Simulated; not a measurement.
All numbers below come from DFT PBE, scalar-relativistic, plane waves, PAW. All cells share a 420 eV cutoff and Γ-centred k meshes spaced about 0.3 Å⁻¹ or finer (0.25 for metals, 2π included). No spin polarisation.

Temperature and zero-point effects are left out.

Compare these two cells of Ta₄In, each relaxed at this level.

A.

```
Ta In
1.0
     0.00000    2.35536   11.71386
     1.71700    0.00000   11.71386
     1.71700    2.35536    0.00000
Ta In
4 1
Cartesian
  1.7170 2.3554 9.2629
  1.7170 2.3554 14.1648
  1.7170 2.3554 4.7069
  1.7170 2.3554 18.7208
  0.0000 0.0000 0.0000
```

B.

```
Ta In
1.0
     1.68203   -2.40393    0.00000
     1.68203    2.40393    0.00000
     0.00000    0.00000   23.83706
Ta In
8 2
Direct
  0.25000 0.75000 0.45181
  0.25000 0.75000 0.64467
  0.75000 0.25000 0.54819
  0.75000 0.25000 0.35533
  0.75000 0.25000 0.74160
  0.25000 0.75000 0.83556
  0.75000 0.25000 0.16444
  0.25000 0.75000 0.25840
  0.75000 0.25000 0.94004
  0.25000 0.75000 0.05996
```

Question: Which form is favoured at zero pressure, and by what margin per atom?

Answer: A is lower, by 22 meV/atom. A has Ta and In ordered on bcc sites, space group Fmmm (No. 69), 18.9 Å³/atom and no gap on its mesh; B has space group Cmme (No. 67), 19.3 Å³/atom and no gap. Counting all near atoms (those within 1.25 times the shortest distance at each site; a plus sign parts nearer from farther groups; a slash parts the counts of unlike sites), A has Ta 14/8+6, In 8+6 and B has Ta 14/8+6, In 6+6. Even the lower one lies +0.08 eV/atom against the reference forms of the elements (uncorrected), so neither is stable at this level. In A, Ta on its first site is surrounded by 6 Ta at 2.84–2.91 Å, 2 In at 2.99 Å, 2 Ta at 3.26 Å, 2 In at 3.40 Å and 2 Ta at 3.43 Å; Ta on its second site is surrounded by 8 Ta at 2.84–2.91 Å and 6 Ta at 3.26–3.43 Å; around In lie 4 In at 2.91 Å, 4 Ta at 2.99 Å, 4 Ta at 3.40 Å and 2 In at 3.43 Å. In B, Ta on its first site has 8 Ta at 2.85–2.93 Å and 6 Ta at 3.33–3.36 Å; Ta on its second site has 8 Ta at 2.85–2.93 Å and 6 Ta at 3.33–3.36 Å; around In lie 4 In at 2.93 Å, 2 Ta at 3.01 Å, 4 In at 3.32–3.36 Å, 2 Ta at 3.46 Å and 2 In at 3.73 Å; 2 more sites not described. Both come from trial cells of a structure search, whose lowest cell (I4/mmm, 18.9 Å³/atom) lies 16 meV/atom below the lower of the two.

For metals, differences of a few meV/atom aren't resolved. Spin–orbit coupling, which can matter for Ta, is left out. With atoms moved at random, A came back. B had no clear such test and can be a saddle point. Some structure types and database cells were kept out of the candidates from the start, so a known form may be missing.

Run times: 3 of the runs behind this (PBE cell relaxation; inputs of 5 to 10 atoms) took 45 s to 2.9 min of wall time each, on one thread of AMD EPYC 9R45 (Zen 5). Launch command: `dft run input.yaml --threads 1 --pin off --max-ram 2560MiB --backend cpu --events-out ev --progress --plain --runs-dir out`. The hosts were shared, and the program was a development build.
